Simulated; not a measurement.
**ThSi2 (MoSi2 type): equation of state**

An exercise on one series of results from a longer session: the logs are not shown, and one member is left open.

Program: an electronic-structure code. Level of theory: DFT PBEsol, scalar-relativistic, plane waves, PAW. These are calculated values, not measurements.

1 further run of the same task is left out (it didn't finish).

### The structure to begin with

It takes space group I4/mmm (No. 139, tetragonal). The conventional cell has a = 3.411 Å, b = 3.411 Å, c = 10.230 Å, α = 90.00°, β = 90.00°, γ = 90.00°. Th (site symmetry 4/mmm) has 10 Si at 3.03 to 3.19 Å and 4 Th at 3.41 Å as nearest neighbours. Around Si (site symmetry 4mm) lie 4 Si at 2.59 Å and 5 Th at 3.03 to 3.19 Å.

Coordinates:

```cif
data_structure
_symmetry_space_group_name_H-M 'P 1'
_symmetry_Int_Tables_number 1
_cell_length_a 5.6553
_cell_length_b 5.6553
_cell_length_c 5.6553
_cell_angle_alpha 144.893
_cell_angle_beta 144.893
_cell_angle_gamma 50.494
_cell_volume 59.52
loop_
_atom_site_label
_atom_site_type_symbol
_atom_site_fract_x
_atom_site_fract_y
_atom_site_fract_z
_atom_site_occupancy
Th1 Th 0.00000 0.00000 0.00000 1
Si1 Si 0.29609 0.29609 0.00000 1
Si2 Si 0.70391 0.70391 0.00000 1
```

An earlier run at PBEsol left this cell at 19.840 Å³/atom and 0.09 GPa (12×12×12 mesh).

Volume factors to run: 0.980, 1.020, 0.960, 1.040.

Set-up of the first run:

The input, input.yaml:

```yaml
crystal:
  lattice:
    - [-1.6941616666, 1.6941616666, 5.0807598509]
    - [1.6941616666, -1.6941616666, 5.0807598509]
    - [1.6941616666, 1.6941616666, -5.0807598509]
  atoms:
    - { symbol: Th, position: [0.0, 0.0, 0.0] }
    - { symbol: Si, position: [0.2960854474, 0.2960854474, 0.0] }
    - { symbol: Si, position: [0.7039145526, 0.7039145526, 0.0] }
basis:
  ecutwfc: 420
  ecutrho_ratio: 4
kpoints:
  mp_grid: { grid: [12, 12, 12] }
hamiltonian:
  xc: pbesol
scf:
  occupations: { method: gaussian, width: 0.05 }
output:
  forces: true
  stress: true
  eigenvalues: true
relax:
  f_tol: 0.01
  max_steps: 40
  cell: { stress_tol: 0.1, fix: [volume] }
```

Steps of the session up to this table: At 0.980 of the relaxed volume; At 1.020 of the relaxed volume; At 0.960 of the relaxed volume; At 1.040 of the relaxed volume.

One of the session's tables, all rows but one given; the rest of the session is left out.

It belongs to the step «The fit». 

| volume (Å³/atom) | energy (meV/atom) | pressure (GPa) |
| --- | --- | --- |
| 19.047 | 11.49 | 4.68 |
| 19.444 | ? | ? |
| 19.840 | 0.00 | 0.09 |
| 20.237 | 2.24 | -1.91 |
| 20.634 | 9.25 | -3.74 |

Q: Estimate the row for volume (Å³/atom) = 19.444 from the others.

Worked estimate for «energy (meV/atom)». A straight line through the neighbours (19.047, 11.49) and (19.840, 0.00) gives 11.49 + (0.00 − 11.49) × (19.444 − 19.047) / (19.840 − 19.047) = 5.74; a parabola fitted to 3 rows on both sides gives 3.08.

As computed: energy (meV/atom): 2.94; pressure (GPa): 2.28. In «energy (meV/atom)» the line misses by +2.80 and the parabola by +0.14.

Wall-clock times with 3 atoms in the input, where recorded: PBEsol single point, 10 s; PBEsol fixed-volume relaxation (4 runs), 11 to 14 s each. They ran on 4 threads (processor not recorded). The times give a sense of scale, and aren't a controlled comparison. The program was a development build.
